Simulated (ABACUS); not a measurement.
Write an ASE script for ABACUS 3.10.1 that does the following.

* Task: relaxation of cell and atoms
* Functional: PBEsol
* Potentials or basis: SG15 ONCV 1.2 PBE
* Cutoff: 1293 eV
* Density cutoff: 5170 eV
* Basis: plane waves
* k mesh: 8 × 8 × 8
* Occupations: fermi-dirac, width 0.05 eV
* Spin: collinear spin, ferromagnetic start
* Starting moments: [3.0, 0.0] μB
* Radial cutoff of the potentials (pseudo_rcut): 7 bohr
* Max steps of the relaxation: 60
* Force threshold: 0.005 eV/Å
* Optimiser: cg
* Stress threshold: 0.2 kbar
* Held in the relaxation: c
* SCF threshold on the density: 1e-08
* Max SCF steps: 100
* Eigensolver: dav
* Mixing: broyden
* Mixing share: 0.4
* Symmetry key: 1

The structure of CrN lies in CrN.cif:

```cif
data_CrN
_cell_length_a 2.50869000
_cell_length_b 2.50869000
_cell_length_c 2.50869000
_cell_angle_alpha 90.00000000
_cell_angle_beta 90.00000000
_cell_angle_gamma 90.00000000
_space_group_name_H-M_alt 'Pm-3m'
_space_group_name_Hall '-P 4 2 3'
_space_group_IT_number 221
loop_
_space_group_symop_operation_xyz
'x,y,z'
'-x,-y,-z'
'-y,x,z'
'y,-x,-z'
'-x,-y,z'
'x,y,-z'
'y,-x,z'
'-y,x,-z'
'x,-y,-z'
'-x,y,z'
'-y,-x,-z'
'y,x,z'
'-x,y,-z'
'x,-y,z'
'y,x,-z'
'-y,-x,z'
'z,x,y'
'-z,-x,-y'
'z,-y,x'
'-z,y,-x'
'z,-x,-y'
'-z,x,y'
'z,y,-x'
'-z,-y,x'
'-z,x,-y'
'z,-x,y'
'-z,-y,-x'
'z,y,x'
'-z,-x,y'
'z,x,-y'
'-z,y,x'
'z,-y,-x'
'y,z,x'
'-y,-z,-x'
'x,z,-y'
'-x,-z,y'
'-y,z,-x'
'y,-z,x'
'-x,z,y'
'x,-z,-y'
'-y,-z,x'
'y,z,-x'
'-x,-z,-y'
'x,z,y'
'y,-z,-x'
'-y,z,x'
'x,-z,y'
'-x,z,-y'
loop_
_atom_site_label
_atom_site_type_symbol
_atom_site_symmetry_multiplicity
_atom_site_Wyckoff_symbol
_atom_site_fract_x
_atom_site_fract_y
_atom_site_fract_z
_atom_site_occupancy
Cr1 Cr 1 b 0.5000000000 0.5000000000 0.5000000000 1
N1 N 1 a 0.0000000000 0.0000000000 0.0000000000 1
```

The cell was built by a generator and needn't be a form met in nature.

One way to write it, as run:

run_abacus.py

```python
"""ABACUS run from a structure file: ASE reads it, the script writes STRU, KPT and INPUT."""
import re
import subprocess
import spglib
from ase import Atoms
from ase.io import read
from ase.units import Bohr

atoms = read("CrN.cif")
cell, frac, numbers = spglib.standardize_cell((atoms.cell[:], atoms.get_scaled_positions(), atoms.numbers), to_primitive=True, symprec=1e-4)
atoms = Atoms(numbers=numbers, cell=cell, scaled_positions=frac, pbc=True)  # the primitive cell
atoms = atoms[(-atoms.numbers).argsort(kind="stable")]  # ABACUS lists atoms element by element
pseudo = {'Cr': 'Cr_ONCV_PBE-1.2.upf', 'N': 'N_ONCV_PBE-1.2.upf'}
orbital = {}
magmoms = [3.0, 0.0]
kmesh = [8, 8, 8]
params = {
    'suffix': 'CrN',
    'calculation': 'cell-relax',
    'basis_type': 'pw',
    'pseudo_dir': './',
    'symmetry': 1,
    'dft_functional': 'pbesol',
    'ecutwfc': 95,
    'pseudo_rcut': 7,
    'nspin': 2,
    'nbands': 16,
    'ks_solver': 'dav',
    'smearing_method': 'fd',
    'smearing_sigma': 0.00367493,
    'scf_thr': 1e-08,
    'scf_nmax': 100,
    'mixing_type': 'broyden',
    'mixing_beta': 0.4,
    'cal_force': 1,
    'cal_stress': 1,
    'relax_nmax': 60,
    'force_thr_ev': 0.005,
    'relax_method': 'cg',
    'out_stru': 1,
    'stress_thr': 0.2,
    'fixed_axes': 'c',
    'kpar': 4,
}

symbols = atoms.get_chemical_symbols()
elements = list(dict.fromkeys(symbols))
lines = ["ATOMIC_SPECIES"] + [f"{e} {atoms.get_masses()[symbols.index(e)]:.4f} {pseudo[e]}" for e in elements]
if orbital:
    lines += ["", "NUMERICAL_ORBITAL"] + [orbital[e] for e in elements]
lines += ["", "LATTICE_CONSTANT", f"{1 / Bohr:.10f}", "", "LATTICE_VECTORS"]
lines += [" ".join(f"{x:.10f}" for x in v) for v in atoms.cell]
lines += ["", "ATOMIC_POSITIONS", "Direct"]
for e in elements:
    lines += ["", e, "0.0", str(symbols.count(e))]
    for i, p in enumerate(atoms.get_scaled_positions(wrap=False)):
        if symbols[i] == e:
            mag = "" if magmoms is None else " mag " + " ".join(str(x) for x in (magmoms[i] if isinstance(magmoms[i], list) else [magmoms[i]]))
            lines.append(" ".join(f"{x:.10f}" for x in p) + " 1 1 1" + mag)
open("STRU", "w").write("\n".join(lines) + "\n")
open("KPT", "w").write("K_POINTS\n0\nGamma\n%d %d %d 0 0 0\n" % tuple(kmesh))
open("INPUT", "w").write("INPUT_PARAMETERS\n" + "".join(f"{k:<20s}{v}\n" for k, v in params.items()))

done = subprocess.run(['mpirun', '-np', '4', 'abacus'])
if done.returncode:
    raise SystemExit(done.returncode)
log = open("OUT.CrN/running_cell-relax.log").read()
print("final energy (eV):", re.findall(r"FINAL_ETOT_IS (\S+)", log))
```

Potentials or basis: SG15 ONCV 1.2 PBE, plane waves.

The run is started by

```bash
$ OMP_NUM_THREADS=1 python run_abacus.py > log
```

It gave:

```yaml
Relaxed_volume: 7.84 Å³/atom
Relaxed_cell: a = 2.500 Å, b = 2.500 Å, c = 2.509 Å, α = 90.00°, β = 90.00°, γ = 90.00°
Space_group_after_relaxing_to_0.05_Å: Pm-3m (No. 221)
Energy_gained_by_relaxing: -113.5 meV/atom
Ionic_steps: 7
Pressure_after_relaxing: -5.0 GPa
Band_gap_on_the_k_mesh: none (metal or under the smearing width)
Net_moment: 1.12 μB per cell
Absolute_moment: 1.43 μB per cell
```

Caveat: one lattice vector was held during the relaxation; the potentials were made for another functional, which shifts forces and pressure; a cell with one magnetic atom can't hold antiferromagnetic order, which such compounds often take.

It took 45 s on 4 MPI ranks on AMD EPYC 7R43 64-Core Processor (Zen 3), on a shared host, peak memory 0.36 GiB a rank.
